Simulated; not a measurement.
# Calculated with an electronic-structure code: Al$_{2}$Cu$_{2}$Se$_{3}$, settings compared

The command:

```bash
dft run input.yaml --threads 1 --pin off --max-ram 2560MiB --backend cpu --events-out ev --progress --plain --runs-dir out
```

input.yaml:

```yaml
crystal:
  lattice:
    - [-0.061581, 5.570274, 0.092138]
    - [5.375173, -0.061581, 0.053526]
    - [2.604757, 2.664768, -5.136156]
  atoms:
    - { symbol: Se, position: [0.336714, 0.397854, 0.737914] }
    - { symbol: Se, position: [0.615943, 0.120979, 0.257071] }
    - { symbol: Se, position: [0.131093, 0.617315, 0.26737] }
    - { symbol: Cu, position: [0.033499, 0.024578, 0.957999] }
    - { symbol: Cu, position: [0.763042, 0.25443, 0.541198] }
    - { symbol: Al, position: [0.501257, 0.480543, 0.021531] }
    - { symbol: Al, position: [0.242974, 0.810892, 0.497689] }
kpoints:
  mp_grid: { grid: [4, 4, 4], shift: [0.5, 0.5, 0.0] }
magnetization:
  spin_polarized: true
scf:
  occupations: { method: fermi_dirac }
hamiltonian:
  pseudopotentials: { kind: paw }
  xc: pbe
  hubbard:
    projectors: all-electron-ortho-atomic
    sites: [{ species: Cu, l: d, u_eff: 2.85 }]
    double_counting: amf
basis:
  ecutwfc: 420
output:
  forces: true
  stress: true
  eigenvalues: true
```

Origin of the cell: a cell with a point defect, so it need not be a known compound.

The smearing width isn't typed, so it takes its default of 0.1 eV.

Output of this run (shortened):

```
SCF iter   1: F=—  HF=-30733.769161 eV  Δρ=2.85e-2  dr2=4.64e0  dr2_m=0.00e0  M=0.000 μB ∫|m|=0.000 μB
SCF iter   2: F=—  HF=-30730.131591 eV  Δρ=2.89e-2  dr2=1.05e0  dr2_m=4.51e-1  M=2.863 μB ∫|m|=2.887 μB  defer=66
SCF iter   3: F=—  HF=-30732.546438 eV  Δρ=2.26e-2  dr2=9.28e-1  dr2_m=4.38e-1  M=0.165 μB ∫|m|=0.336 μB  defer=107
SCF iter   4: F=—  HF=-30732.644976 eV  Δρ=1.60e-2  dr2=6.52e-1  dr2_m=2.25e-1  M=0.070 μB ∫|m|=0.253 μB  defer=71
SCF iter   5: F=—  HF=-30733.005001 eV  Δρ=1.72e-2  dr2=1.08e0  dr2_m=9.15e-4  M=0.005 μB ∫|m|=0.070 μB  defer=71
[… 7 lines left out …]
SCF iter  13: F=—  HF=-30732.817083 eV  Δρ=4.46e-5  dr2=2.87e-5  dr2_m=0.00e0  M=0.000 μB ∫|m|=0.000 μB  defer=51
SCF iter  14: F=—  HF=-30732.817083 eV  Δρ=2.41e-5  dr2=4.40e-6  dr2_m=0.00e0  M=0.000 μB ∫|m|=0.000 μB  defer=51
SCF iter  15: F=—  HF=-30732.817084 eV  Δρ=6.22e-6  dr2=5.44e-7  dr2_m=0.00e0  M=0.000 μB ∫|m|=0.000 μB  defer=51
SCF iter  16: F=—  HF=-30732.817085 eV  Δρ=4.68e-6  dr2=1.60e-7  dr2_m=0.00e0  M=0.000 μB ∫|m|=0.000 μB  defer=51
SCF iter  17: F=-30732.817085 eV  HF=-30732.817085 eV  Δρ=3.89e-6  dr2=6.96e-8  dr2_m=0.00e0  M=0.000 μB ∫|m|=0.000 μB
SCF 1 converged in 17 iterations: F = -30732.817085 eV  dr2 = 6.96e-8
SCF converged after 17 iterations
Magnetization: 0.0000 μB (46.0000 up, 46.0000 down)
Absolute magnetization: 0.0000 μB (∫|ρ↑−ρ↓|)
Spin contamination: 0.0000 ħ² per cell (⟨S²⟩ above its minimum at these occupations)
Per-site moments (μB) at R_I (Å): [(0.0, 0.880333), (0.0, 0.894173), (0.0, 0.948872), (0.0, 0.880333), (0.0, 0.948872), (0.0, 0.913495), (0.0, 0.894173)]
Free energy (F): -30732.817085 eV
Harris-Foulkes:  -30732.817085 eV  (|F-HF|=8.16e-8)
Internal energy: -30732.811598 eV  (E = F + TS)
E sigma→0 (E₀):  -30732.814341 eV
Entropy (-TS):   -0.005486 eV (-0.784 meV/atom)
Fermi energy:    8.049378 eV
--- Per-component energies (eV) ---
  E_band       = -2221.644030
  E_kinetic    = 1005.981180
  E_local      = -20528.163383  (includes V_loc(G=0)·N_el)
  E_nonlocal   = -965.723598
  E_hartree    = 9566.492948
  E_xc         = -568.447109
  E_vxc        = -579.835459  (∫ρ·V_xc dr)
  E_hubbard    = -0.002883  (on-site DFT+U / exact-exchange correction)
  E_vhub       = -0.005766  (the Hubbard potential's part of the band-sum identity)
  E_paw        = -10012.445587  (= ΣΔE_a)
  E_vpaw       = -286.907496  (= ΣTr[D̂ρ^β])
  E_aug_tail   = -0.001223  (compensation charges beyond the density's cutoff)
  E_ewald      = -9230.501943
  E_smearing   = -0.005486  (= −TS)
[… 7 lines left out …]
  atom   4  Cu    -1.789501    -1.337671    -1.132761
  atom   5  Cu    -0.461472    -0.241648    -0.363709
  atom   6  Al     1.460245    -0.798260     2.257594
  atom   7  Al    -0.125234    -2.524576    -2.535451
  max |Σ_I F_I| component: 3.90e-5 eV/Å
--- Stress (GPa, compression-positive) ---
        5.542765       2.533877       5.218398
        2.533882       4.425814       1.784414
        5.218417       1.784404       5.923731
  P = ⅓ Tr σ = 5.2974 GPa (52.974 kbar)
Occupation matrices written to <dir>
```

The same input was run again with these changes:

1. `scf.convergence.dr2_threshold` default → 0.0001
2. `hamiltonian.hubbard` { projectors: all-electron-ortho-atomic, sites: [{ species: Cu, l: d, u_eff: 2.85 }], double_counting: amf } → { sites: [{ species: Cu, l: d, u_eff: 2.0 }], double_counting: amf }
3. `hamiltonian.dispersion` default → d3bjatm
4. `scf.mixing.preconditioner` default → local_kerker; `hamiltonian.hubbard` { projectors: all-electron-ortho-atomic, sites: [{ species: Cu, l: d, u_eff: 2.85 }], double_counting: amf } → { sites: [{ species: Cu, l: d, u_eff: 3.0 }], double_counting: amf }

| run | end | SCF iterations | P (GPa) | max force component (eV/Å) | moment (μB) | ΔE(σ→0) (meV/atom) |
| --- | --- | --- | --- | --- | --- | --- |
| base | converged | 17 | 5.30 | 3.420 | 0.00 | 0 |
| 1 | converged | 13 | 5.29 | 3.421 | 0.00 | 0.00 |
| 2 | converged | 17 | 5.30 | 3.420 | 0.00 | – |
| 3 | converged | 17 | 3.13 | 3.421 | 0.00 | – |
| 4 | converged | 14 | 5.30 | 3.420 | 0.00 | – |

Energies are compared only where functional, datasets, charge and starting cell are the same.

Caveats of the base run: spin is on but no moment was typed.

Run 1: the SCF threshold is loose for forces.

The base run took 31 s on 1 thread of Intel(R) Xeon(R) 6975P-C (Granite Rapids) (shared host), peak memory 0.79 GiB, from the program's own first density.
